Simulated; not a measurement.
In2Ga3As5 and its competing phases

All numbers below come from DFT PBE, scalar-relativistic, plane waves, PAW. Settings: cutoff 420 eV, Γ-centred meshes spaced at most about 0.3 Å⁻¹, and about 0.25 Å⁻¹ or finer for metals (2π included), Gaussian smearing. No spin polarisation.

The zero of energy is the elements' standard structures at the same level; no fitted shifts are applied.

Temperature and zero-point effects are left out. The k mesh leaves some 4 meV/atom of noise in the energy of each metallic cell. The reference form of As is held partly by dispersion forces, which this level lacks.

The competitors are the elements and 9 reference phases of this chemical system (from databases or known types, among them Ga3As, GaAs, In2GaAs3, In3As, In3Ga, InAs, InGa, InGa3), relaxed at the same level; other known phases may be missing.

The candidate was reached from: In and Ga ordered on zinc blende sites.

```xyz
10
Lattice="-2.0891 2.0891 14.8924 2.0891 -2.0891 14.8924 2.0891 2.0891 -14.8924" Properties=species:S:1:pos:R:3 pbc="T T T"
In    0.0000    0.0000    5.8289
In    0.0000    0.0000   23.9558
Ga    0.0000    0.0000   17.6992
Ga    0.0000    0.0000   12.0855
Ga    0.0000    0.0000    0.0000
As    2.0891    0.0000    4.1985
As    0.0000    2.0891    7.4462
As    2.0891    0.0000   10.6939
As    0.0000    2.0891   13.4897
As    0.0000    2.0891    1.4027
```

The lowest competing mixture at this composition:

| phase | space group | source | share of atoms | ΔE_f (eV/atom) |
| --- | --- | --- | --- | --- |
| GaAs | F-43m (No. 216) | COD | 0.6000 | -0.352 |
| InAs | F-43m (No. 216) | COD | 0.4000 | -0.244 |

Q: What are the hull's energy here, the candidate's formation energy and its margin?

A: The hull lies at -0.309 eV/atom, the weighted sum of the last column. The candidate has -0.290 eV/atom, which is 19 meV/atom above it. The candidate matches no cell in the subsets of the Crystallography Open Database and the Materials Project at hand. That margin is within the range where metastable phases are often made. Whether it is a true minimum wasn't tested by phonons.
